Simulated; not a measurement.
# RaS (rocksalt): equation of state and elastic constants

Aim: the bulk modulus of RaS (rocksalt) from energies at several volumes around the relaxed one, then the elastic tensor. The cell was built by placing the elements on the sites of a structure type; the runs don't test whether it is the stable form.

Method: DFT r²SCAN, scalar-relativistic, plane waves, PAW.

## (1) The system as given

The structure is cubic, space group Fm-3m (No. 225). The conventional cell has a = 6.622 Å, b = 6.622 Å, c = 6.622 Å, α = 90.00°, β = 90.00°, γ = 90.00°. Around Ra (site symmetry m-3m) lie 6 S at 3.31 Å. S (site symmetry m-3m) is surrounded by 6 Ra at 3.31 Å.

As a file:

```
Ra S
1.0
     0.00000    3.31117    3.31117
     3.31117    0.00000    3.31117
     3.31117    3.31117    0.00000
Ra S
1 1
Direct
  0.50000 0.50000 0.50000
  0.00000 0.00000 0.00000
```

An earlier run at r²SCAN left this cell at 36.303 Å³/atom and 0.00 GPa (6×6×6 mesh).

Volume factors to run: 0.980, 1.020, 0.960, 1.040, 1.070.

## (2) Scaling the volume by 0.980

Input file input.yaml:

```yaml
crystal:
  lattice:
    - [0.0, 3.2889470516, 3.2889470516]
    - [3.2889470516, 0.0, 3.2889470516]
    - [3.2889470516, 3.2889470516, 0.0]
  atoms:
    - { symbol: Ra, position: [0.5, 0.5, 0.5] }
    - { symbol: S, position: [0.0, 0.0, 0.0] }
basis:
  ecutwfc: 600
  ecutrho_ratio: 5
kpoints:
  mp_grid: { grid: [6, 6, 6] }
hamiltonian:
  xc: r2scan
scf:
  occupations: { method: gaussian, width: 0.05 }
output:
  forces: true
  stress: true
  eigenvalues: true
```

Log, shortened:

```text
Warning: RAYON_NUM_THREADS=2 ignored (pool sized by the plan → 2); use --threads N
[...]
Pseudopotentials: kind: paw
Pseudopotential: Ra, paw, valence charge 20, recommended cutoff 540 eV (normal), Ra.paw
Pseudopotential: S, paw, valence charge 6, recommended cutoff 500 eV (meta_gga), S.paw
Functional definition: r2SCAN
[...]
Crystal: 2 atoms, lattice volume = 71.154 Å³
Basis set: ecut = 600 eV, 2421 PW (Γ), exchange–correlation on 180×180×180 points (64 copies of the dense FFT grid, shifted against one another)
Bands: 17, of which v1, the nominal top of the filled ones, is band 13 counted from 1 (12 counted from 0)
Symmetry: 48 space group operations
Space group: Fm-3m (ITA 225), of the structure as read, at distance tolerance 4.1e-5 Å
k-points: 16 of 216
[...]
SCF iter   1: F=—  HF=-16277.743210 eV  |F-HF|=—  |Δ(HF+E_count)|=         —  Δρ=2.32e-2  dr2=5.78e-1  dr2_τ=3.67e-3  ethr=2.21e-3  ⟨swp⟩=1.0  Hψ=2187  notcnv=0
[...]
SCF iter   7: F=-16277.779788 eV  HF=-16277.779788 eV  |F-HF|=3.87e-9  |Δ(HF+E_count)|=   4.31e-8  Δρ=2.42e-6  dr2=5.02e-9  dr2_τ=3.58e-10  ethr=3.85e-10  ⟨swp⟩=7.0  Hψ=1569  notcnv=0
[...]
SCF converged after 7 iterations
Free energy (F): -16277.779788 eV
[...]
E sigma→0 (E₀):  -16277.779788 eV
Fermi energy:    8.243877 eV
[...]
--- Forces (eV/Å), atoms counted from 1 ---
  atom   1  Ra     0.00000000    -0.00000000     0.00000000
  atom   2  S     -0.00000000     0.00000000    -0.00000000
[...]
--- Stress (GPa, compression-positive) ---
        0.864232       0.000000      -0.000000
        0.000000       0.864232      -0.000000
       -0.000000       0.000000       0.864232
  P = ⅓ Tr σ = 0.8642 GPa (8.642 kbar)
--- Band table (eV; the first three rows and the last of 16) ---
  k-point 0: bands = ["-56.1570", "-56.1570", "-56.1570", "-56.1480", "-56.1480", "-21.6999", "-3.7845", "-2.9097", "-2.9097", "-2.9097", "6.8464", "6.8464", "6.8464", "10.4136", "11.5680", "11.5680", "11.5680"]
[...]
```

Run time: 16 s. Hardware: 2 threads of an x86-64 CPU, shared host; peak memory 0.84 GiB.

In short: volume 35.577 Å³/atom, pressure 0.86 GPa, mesh gap 2.74 eV.

## (3) At 1.020 of the relaxed volume

Edit input.yaml of step 2 so:

```diff
@@ -2,5 +2,5 @@
   lattice:
-    - [0.0, 3.2889470516, 3.2889470516]
-    - [3.2889470516, 0.0, 3.2889470516]
-    - [3.2889470516, 3.2889470516, 0.0]
+    - [0.0, 3.3330992604, 3.3330992604]
+    - [3.3330992604, 0.0, 3.3330992604]
+    - [3.3330992604, 3.3330992604, 0.0]
   atoms:
```

Log, shortened:

```text
Warning: RAYON_NUM_THREADS=2 ignored (pool sized by the plan → 2); use --threads N
[...]
[... 4 set-up lines as earlier in the session ...]
[...]
Crystal: 2 atoms, lattice volume = 74.058 Å³
Basis set: ecut = 600 eV, 2445 PW (Γ), exchange–correlation on 180×180×180 points (64 copies of the dense FFT grid, shifted against one another)
Bands: 17, of which v1, the nominal top of the filled ones, is band 13 counted from 1 (12 counted from 0)
[... 1 set-up line as earlier in the session ...]
Space group: Fm-3m (ITA 225), of the structure as read, at distance tolerance 4.2e-5 Å
k-points: 16 of 216
[...]
SCF iter   1: F=—  HF=-16277.749687 eV  |F-HF|=—  |Δ(HF+E_count)|=         —  Δρ=2.28e-2  dr2=5.78e-1  dr2_τ=3.15e-3  ethr=2.21e-3  ⟨swp⟩=1.0  Hψ=2162  notcnv=0
[...]
SCF iter   7: F=-16277.780067 eV  HF=-16277.780067 eV  |F-HF|=4.37e-9  |Δ(HF+E_count)|=   4.33e-8  Δρ=2.54e-6  dr2=5.90e-9  dr2_τ=3.73e-10  ethr=3.85e-10  ⟨swp⟩=7.0  Hψ=1554  notcnv=0
[...]
SCF converged after 7 iterations
Free energy (F): -16277.780067 eV
[...]
E sigma→0 (E₀):  -16277.780067 eV
Fermi energy:    7.839257 eV
[...]
--- Forces (eV/Å), atoms counted from 1 ---
  atom   1  Ra     0.00000000    -0.00000000     0.00000000
  atom   2  S     -0.00000000     0.00000000     0.00000000
[...]
--- Stress (GPa, compression-positive) ---
       -0.774227       0.000000       0.000000
       -0.000000      -0.774227      -0.000000
       -0.000000      -0.000000      -0.774227
  P = ⅓ Tr σ = -0.7742 GPa (-7.742 kbar)
--- Band table (eV; the first three rows and the last of 16) ---
  k-point 0: bands = ["-56.7431", "-56.7431", "-56.7431", "-56.7343", "-56.7343", "-22.2589", "-4.1450", "-3.4659", "-3.4659", "-3.4659", "6.4324", "6.4324", "6.4324", "9.8117", "11.1319", "11.1319", "11.1319"]
[...]
```

Wall time 16 s (2 threads of an x86-64 CPU, shared host); peak memory 0.85 GiB.

In short: volume 37.029 Å³/atom, pressure -0.77 GPa, gap on the mesh 2.81 eV.

## (4) At 0.960 of the relaxed volume

Edit input.yaml of step 3 so:

```diff
@@ -2,5 +2,5 @@
   lattice:
-    - [0.0, 3.3330992604, 3.3330992604]
-    - [3.3330992604, 0.0, 3.3330992604]
-    - [3.3330992604, 3.3330992604, 0.0]
+    - [0.0, 3.26641931, 3.26641931]
+    - [3.26641931, 0.0, 3.26641931]
+    - [3.26641931, 3.26641931, 0.0]
   atoms:
```

Log, shortened:

```text
Warning: RAYON_NUM_THREADS=2 ignored (pool sized by the plan → 2); use --threads N
[...]
[... 4 set-up lines as earlier in the session ...]
[...]
Crystal: 2 atoms, lattice volume = 69.702 Å³
Basis set: ecut = 600 eV, 2277 PW (Γ), exchange–correlation on 180×180×180 points (64 copies of the dense FFT grid, shifted against one another)
Bands: 17, of which v1, the nominal top of the filled ones, is band 13 counted from 1 (12 counted from 0)
[... 2 set-up lines as earlier in the session ...]
k-points: 16 of 216
[...]
SCF iter   1: F=—  HF=-16277.727151 eV  |F-HF|=—  |Δ(HF+E_count)|=         —  Δρ=2.34e-2  dr2=5.77e-1  dr2_τ=4.00e-3  ethr=2.21e-3  ⟨swp⟩=1.0  Hψ=2188  notcnv=0
[...]
SCF iter   7: F=-16277.767659 eV  HF=-16277.767659 eV  |F-HF|=2.51e-9  |Δ(HF+E_count)|=   6.31e-8  Δρ=2.07e-6  dr2=3.06e-9  dr2_τ=2.70e-10  ethr=3.85e-10  ⟨swp⟩=7.0  Hψ=1572  notcnv=0
[...]
SCF converged after 7 iterations
Free energy (F): -16277.767659 eV
[...]
E sigma→0 (E₀):  -16277.767659 eV
Fermi energy:    8.460899 eV
[...]
--- Forces (eV/Å), atoms counted from 1 ---
  atom   1  Ra     0.00000000    -0.00000000     0.00000000
  atom   2  S     -0.00000000     0.00000000     0.00000000
[...]
--- Stress (GPa, compression-positive) ---
        1.829162      -0.000000       0.000000
        0.000000       1.829162       0.000000
       -0.000000      -0.000000       1.829162
  P = ⅓ Tr σ = 1.8292 GPa (18.292 kbar)
--- Band table (eV; the first three rows and the last of 16) ---
  k-point 0: bands = ["-55.8480", "-55.8480", "-55.8480", "-55.8389", "-55.8389", "-21.4061", "-3.5921", "-2.6171", "-2.6171", "-2.6171", "7.0674", "7.0674", "7.0674", "10.7349", "11.7980", "11.7980", "11.7980"]
[...]
```

Wall time 14 s (2 threads of an x86-64 CPU, shared host); peak memory 0.84 GiB.

Read off: volume 34.851 Å³/atom, pressure 1.83 GPa, gap on the mesh 2.69 eV.

## (5) Scaling the volume by 1.040

Edit input.yaml of step 4 so:

```diff
@@ -2,5 +2,5 @@
   lattice:
-    - [0.0, 3.26641931, 3.26641931]
-    - [3.26641931, 0.0, 3.26641931]
-    - [3.26641931, 3.26641931, 0.0]
+    - [0.0, 3.3547433685, 3.3547433685]
+    - [3.3547433685, 0.0, 3.3547433685]
+    - [3.3547433685, 3.3547433685, 0.0]
   atoms:
```

Log:

```text
Warning: RAYON_NUM_THREADS=2 ignored (pool sized by the plan → 2); use --threads N
Engine: dft, x86_64-unknown-linux-gnu
[... 4 set-up lines as earlier in the session ...]
  parameter k0 = 0.174
  parameter k1 = 0.065
  parameter a1 = 4.9479
  exchange = r2scan_x(k0 = k0, k1 = k1, a1 = a1)
  correlation = r2scan_c
Crystal: 2 atoms, lattice volume = 75.511 Å³
Basis set: ecut = 600 eV, 2565 PW (Γ), exchange–correlation on 180×180×180 points (64 copies of the dense FFT grid, shifted against one another)
Bands: 17, of which v1, the nominal top of the filled ones, is band 13 counted from 1 (12 counted from 0)
[... 2 set-up lines as earlier in the session ...]
k-points: 16 of 216
Non-local potential: Ra, projectors of the file, l = 0: 3, l = 1: 3, l = 2: 3, l = 3: 3
Non-local potential: S, projectors of the file, l = 0: 2, l = 1: 2, l = 2: 2
PAW form: soft (Blöchl's): semilocal exchange-correlation on the pseudo side does not see the compensation charge
PAW frozen core: Ra, regenerated for the run's functional (the file was generated under x = pbe(κ = 0.804, μ = 0.2195149727645171), c = pbe(β = 0.06672455060314922))
PAW frozen core: S, regenerated for the run's functional (the file was generated under x = pbe(κ = 0.804, μ = 0.2195149727645171), c = pbe(β = 0.06672455060314922))
PAW one-centre angular grid: Ra, 590 points (default); XC on its mesh's 661 points in the sphere
PAW one-centre angular grid: S, 302 points (default); XC on 160 Gauss nodes
Initial density: superposition of atomic densities (chi_scale 0.1, normalization cell, long waves kept (reshape's long-wave potential 0.00 eV rms))
Initial wavefunctions: pseudopotential atomic-orbital guess
Functional: x = r2scan, c = r2scan; τ floored in thin density (d = 2e-4 eV/Å³)
iter 1 solved again at ethr=2.21e-3 eV; its pass at ethr=3.10e-3 eV (dr2=5.74e-1 eV) is discarded
SCF iter   1: F=—  HF=-16277.741755 eV  |F-HF|=—  |Δ(HF+E_count)|=         —  Δρ=2.26e-2  dr2=5.78e-1  dr2_τ=2.94e-3  ethr=2.21e-3  ⟨swp⟩=1.0  Hψ=2141  notcnv=0
preconditioner: auto → none  [insulator: Δε(μ)=2.480 eV  Ē_g=12.022 eV  σ=0.050 eV  W_gap=1.00  n_scr=14 (ndim 8)  ℏωp=16.0 eV  f_vac=0.000  D(μ)=0.00/eV (n_scr^D=0)  ε∞_Penn≈2.8]
SCF iter   2: F=—  HF=-16277.755259 eV  |F-HF|=—  |Δ(HF+E_count)|=   1.35e-2  Δρ=9.84e-3  dr2=1.00e-1  dr2_τ=2.59e-3  ethr=2.21e-3  ⟨swp⟩=3.0  Hψ=503  notcnv=0
SCF iter   3: F=—  HF=-16277.771705 eV  |F-HF|=—  |Δ(HF+E_count)|=   1.64e-2  Δρ=4.76e-3  dr2=2.04e-2  dr2_τ=1.79e-3  ethr=3.86e-4  ⟨swp⟩=2.0  Hψ=396  notcnv=0
SCF iter   4: F=—  HF=-16277.769560 eV  |F-HF|=—  |Δ(HF+E_count)|=   2.14e-3  Δρ=8.92e-4  dr2=5.03e-4  dr2_τ=5.68e-5  ethr=7.86e-5  ⟨swp⟩=2.6  Hψ=419  notcnv=0
SCF iter   5: F=—  HF=-16277.769829 eV  |F-HF|=—  |Δ(HF+E_count)|=   2.68e-4  Δρ=2.29e-4  dr2=1.40e-5  dr2_τ=1.50e-6  ethr=1.93e-6  ⟨swp⟩=2.0  Hψ=376  notcnv=0
SCF iter   6: F=—  HF=-16277.769840 eV  |F-HF|=—  |Δ(HF+E_count)|=   1.18e-5  Δρ=1.77e-5  dr2=1.61e-7  dr2_τ=7.51e-9  ethr=5.40e-8  ⟨swp⟩=2.0  Hψ=399  notcnv=0
SCF iter   7: F=-16277.769840 eV  HF=-16277.769840 eV  |F-HF|=4.47e-9  |Δ(HF+E_count)|=   4.83e-8  Δρ=2.53e-6  dr2=5.99e-9  dr2_τ=3.71e-10  ethr=3.85e-10  ⟨swp⟩=7.1  Hψ=1577  notcnv=0
SCF 1 converged in 7 iterations: F = -16277.769840 eV  dr2 = 5.99e-9
SCF converged after 7 iterations
Free energy (F): -16277.769840 eV
Harris-Foulkes:  -16277.769840 eV  (|F-HF|=4.47e-9)
Internal energy: -16277.769840 eV  (E = F + TS)
E sigma→0 (E₀):  -16277.769840 eV
Fermi energy:    7.655258 eV
--- Per-component energies (eV) ---
  E_band       = -613.014961
  E_kinetic    = 430.520993
  E_local      = -3284.791166  (includes V_loc(G=0)·N_el)
  E_nonlocal   = 510.640780
  E_hartree    = 1229.501615
  E_xc         = -678.775981
  E_vxc        = -314.517506  (∫ρ·V_xc dr)
  E_paw        = -12059.394521  (= ΣΔE_a)
  E_vpaw       = -432.183341  (= ΣTr[D̂ρ^β])
  E_aug_tail   = 0.000228  (compensation charges beyond the density's cutoff)
  E_vtau       = 18.306886  (kinetic-family band-sum trace: ∫τ·v_τ [+ j·A + Jᵃ·Aᵃ] dr)
  E_ewald      = -2425.737971
  E_core_change = 0.266183  (= ΣΔE_core)
  E_smearing   = -0.000000  (= −TS)
  E_closure    = 0.000000  (closes the sum)
  Σ components = -16277.769840   (vs F -16277.769840, Δ=0.00e0)
--- Forces (eV/Å), atoms counted from 1 ---
  atom   1  Ra     0.00000000    -0.00000000    -0.00000000
  atom   2  S     -0.00000000     0.00000000     0.00000000
  max |Σ_I F_I| component: 9.15e-29 eV/Å
--- Stress (GPa, compression-positive) ---
       -1.467806       0.000000      -0.000000
        0.000000      -1.467806      -0.000000
       -0.000000       0.000000      -1.467806
  P = ⅓ Tr σ = -1.4678 GPa (-14.678 kbar)
--- Band table (eV; the first three rows and the last of 16) ---
  k-point 0: bands = ["-57.0214", "-57.0214", "-57.0214", "-57.0127", "-57.0127", "-22.5254", "-4.3141", "-3.7306", "-3.7306", "-3.7306", "6.2384", "6.2384", "6.2384", "9.5292", "10.9249", "10.9249", "10.9249"]
  k-point 1: bands = ["-57.0214", "-57.0214", "-57.0214", "-57.0127", "-57.0127", "-22.5200", "-4.7302", "-3.7396", "-3.7396", "-3.3017", "5.6682", "6.0041", "6.0041", "10.4351", "10.8775", "11.2979", "11.2979"]
  k-point 2: bands = ["-57.0214", "-57.0214", "-57.0214", "-57.0127", "-57.0127", "-22.5093", "-5.1709", "-3.7574", "-3.7574", "-2.8341", "4.8815", "5.6117", "5.6117", "11.1529", "12.1808", "12.3421", "12.3421"]
  k-point 15: bands = ["-57.0214", "-57.0214", "-57.0214", "-57.0127", "-57.0127", "-22.4973", "-4.6879", "-4.1573", "-4.0070", "-3.3145", "5.5275", "6.0184", "6.0858", "10.0113", "12.1933", "13.0355", "13.7954"]
```

Run time: 18 s. Hardware: 2 threads of an x86-64 CPU, shared host; peak memory 0.85 GiB.

In short: volume 37.755 Å³/atom, pressure -1.47 GPa, mesh gap 2.83 eV.

## (6) Scaling the volume by 1.070

Edit input.yaml of step 5 so:

```diff
@@ -2,5 +2,5 @@
   lattice:
-    - [0.0, 3.3547433685, 3.3547433685]
-    - [3.3547433685, 0.0, 3.3547433685]
-    - [3.3547433685, 3.3547433685, 0.0]
+    - [0.0, 3.3866952284, 3.3866952284]
+    - [3.3866952284, 0.0, 3.3866952284]
+    - [3.3866952284, 3.3866952284, 0.0]
   atoms:
```

Log, shortened:

```text
Warning: RAYON_NUM_THREADS=2 ignored (pool sized by the plan → 2); use --threads N
[...]
[... 4 set-up lines as earlier in the session ...]
[...]
Crystal: 2 atoms, lattice volume = 77.689 Å³
Basis set: ecut = 600 eV, 2637 PW (Γ), exchange–correlation on 180×180×180 points (64 copies of the dense FFT grid, shifted against one another)
Bands: 17, of which v1, the nominal top of the filled ones, is band 13 counted from 1 (12 counted from 0)
[... 1 set-up line as earlier in the session ...]
Space group: Fm-3m (ITA 225), of the structure as read, at distance tolerance 4.3e-5 Å
k-points: 16 of 216
[...]
SCF iter   1: F=—  HF=-16277.717900 eV  |F-HF|=—  |Δ(HF+E_count)|=         —  Δρ=2.23e-2  dr2=5.77e-1  dr2_τ=2.69e-3  ethr=2.21e-3  ⟨swp⟩=1.0  Hψ=2122  notcnv=0
[...]
SCF iter   7: F=-16277.743555 eV  HF=-16277.743555 eV  |F-HF|=4.13e-9  |Δ(HF+E_count)|=   7.73e-8  Δρ=2.44e-6  dr2=5.51e-9  dr2_τ=4.20e-10  ethr=3.85e-10  ⟨swp⟩=7.1  Hψ=1587  notcnv=0
[...]
SCF converged after 7 iterations
Free energy (F): -16277.743555 eV
[...]
E sigma→0 (E₀):  -16277.743555 eV
Fermi energy:    7.392088 eV
[...]
--- Forces (eV/Å), atoms counted from 1 ---
  atom   1  Ra     0.00000000    -0.00000000     0.00000000
  atom   2  S     -0.00000000     0.00000000    -0.00000000
[...]
--- Stress (GPa, compression-positive) ---
       -2.375100       0.000000       0.000000
        0.000000      -2.375100      -0.000000
        0.000000      -0.000000      -2.375100
  P = ⅓ Tr σ = -2.3751 GPa (-23.751 kbar)
--- Band table (eV; the first three rows and the last of 16) ---
  k-point 0: bands = ["-57.4218", "-57.4218", "-57.4218", "-57.4133", "-57.4133", "-22.9095", "-4.5550", "-4.1120", "-4.1120", "-4.1120", "5.9622", "5.9622", "5.9622", "9.1269", "10.6271", "10.6271", "10.6271"]
[...]
```

Wall time 12 s (2 threads of an x86-64 CPU, shared host); peak memory 0.86 GiB.

In short: volume 38.844 Å³/atom, pressure -2.38 GPa, mesh gap 2.86 eV.

## (7) The fit

Energies have the smearing extrapolated to zero and count from the lowest point.

| volume (Å³/atom) | energy (meV/atom) | pressure (GPa) | gap (eV) |
| --- | --- | --- | --- |
| 34.851 | 7.99 | 1.83 | 2.69 |
| 35.577 | 1.92 | 0.86 | 2.74 |
| 36.303 | 0.00 | 0.00 | 2.78 |
| 37.029 | 1.78 | -0.77 | 2.81 |
| 37.755 | 6.90 | -1.47 | 2.83 |
| 38.844 | 20.04 | -2.38 | 2.86 |

volume (Å³/atom), energy (meV/atom) and a bar:
```
    34.85        8.0 ############
    35.58        1.9 ###
    36.30        0.0 
    37.03        1.8 ###
    37.76        6.9 ##########
    38.84       20.0 ##############################
```

## (8) Elastic constants, atoms relaxed

Edit input.yaml of step 6 so:

```diff
@@ -2,5 +2,5 @@
   lattice:
-    - [0.0, 3.3866952284, 3.3866952284]
-    - [3.3866952284, 0.0, 3.3866952284]
-    - [3.3866952284, 3.3866952284, 0.0]
+    - [0.0, 3.3111703409, 3.3111703409]
+    - [3.3111703409, 0.0, 3.3111703409]
+    - [3.3111703409, 3.3111703409, 0.0]
   atoms:
@@ -21 +21,4 @@
   eigenvalues: true
+elastic:
+  mode: relaxed_ion
+  stencil: two_point
```

Log, shortened:

```text
Warning: RAYON_NUM_THREADS=2 ignored (pool sized by the plan → 2); use --threads N
[...]
[... 4 set-up lines as earlier in the session ...]
[...]
Crystal: 2 atoms, lattice volume = 72.606 Å³
Basis set: ecut = 600 eV, 2421 PW (Γ), exchange–correlation on 180×180×180 points (64 copies of the dense FFT grid, shifted against one another)
Bands: 17, of which v1, the nominal top of the filled ones, is band 13 counted from 1 (12 counted from 0)
[... 2 set-up lines as earlier in the session ...]
k-points: 16 of 216
[...]
  moduli (Voigt/Reuss/Hill, GPa): K = 40.89/40.89/40.89   G = 24.70/21.03/22.87   E = 57.82   ν = 0.264
  mechanically stable: yes (min eigenvalue of sym C = 16.29 GPa)
  strain η (Voigt 11):  stress-route row diagonal C_11 = 90.64 GPa, energy-path curvature d²(F+E_count+ΔE)/dδ²/Ω₀ = 90.63 GPa
         δ    σ_11 (GPa)             F (eV)   n_scf  n_hpsi   n_pw
    -2.000e-3      -0.1837      -16277.7835455       8   10931   2450   relax 0 steps, max|allowed force component| 3.71e-29 eV/Å
     2.000e-3       0.1789      -16277.7835554       5    8875   2452   relax 0 steps, max|allowed force component| 9.86e-32 eV/Å
  strain η (Voigt 23):  stress-route row diagonal C_44 = 16.29 GPa, energy-path curvature d²(F+E_count+ΔE)/dδ²/Ω₀ = 16.26 GPa
         δ    σ_23 (GPa)             F (eV)   n_scf  n_hpsi   n_pw
    -2.000e-3      -0.0326      -16277.7836192       8   16963   2450   relax 0 steps, max|allowed force component| 2.05e-28 eV/Å
     2.000e-3       0.0326      -16277.7836192       4   12677   2450   relax 0 steps, max|allowed force component| 3.75e-29 eV/Å
```

Wall time 1.7 min (2 threads of an x86-64 CPU, shared host); peak memory 0.96 GiB.

This gives: volume 36.303 Å³/atom, pressure 0.00 GPa, gap on the mesh 2.78 eV.

C in GPa, rows and columns xx, yy, zz, yz, xz, xy:

```
90.6 16.0 16.0  0.0  0.0  0.0
16.0 90.6 16.0  0.0  0.0  0.0
16.0 16.0 90.6  0.0  0.0  0.0
 0.0  0.0  0.0 16.3  0.0  0.0
 0.0  0.0  0.0  0.0 16.3  0.0
 0.0  0.0  0.0  0.0  0.0 16.3
```

| modulus (GPa) | Voigt | Reuss | Hill |
| --- | --- | --- | --- |
| bulk | 40.9 | 40.9 | 40.9 |
| shear | 24.7 | 21.0 | 22.9 |

Young's modulus along Cartesian directions: [100] 86, [010] 86, [001] 86, [110] 49, [101] 49, [011] 49, [111] 43 GPa.

## (9) What came out

| quantity | value |
| --- | --- |
| V0 | 36.303 Å³/atom |
| B0 | 41 GPa |
| B0′ | 4.5 |
| scatter of the fit | 0.001 meV/atom |
| C11, C12, C44 | 91, 16, 16 GPa |
| K, G, E (Hill) | 41, 23, 58 GPa |
| Poisson's ratio | 0.26 |

In words: The fitted minimum lies at 36.30 Å³/atom, and the bulk modulus is 41 GPa. One per cent of compression takes about 0.41 GPa. The gap on the mesh opens from 2.69 to 2.86 eV as the cell expands over this range. All eigenvalues of the tensor are positive, so the cell is mechanically stable. K/G = 1.79 lies over Pugh's 1.75, an empirical mark of ductile behaviour drawn from metals, and the universal anisotropy index of 0.87 is moderate. The bulk moduli from the tensor and from the fit agree within 1 %. These are values at 0 K without zero-point motion. Spin–orbit coupling is left out, though the cell holds Ra; in elements this heavy it can shift levels and gaps by tenths of an eV.

Hardware used for the timed run behind this: 2 threads of AMD EPYC 7R43 (Zen 3). The machine was shared with other jobs. The program was a development build.
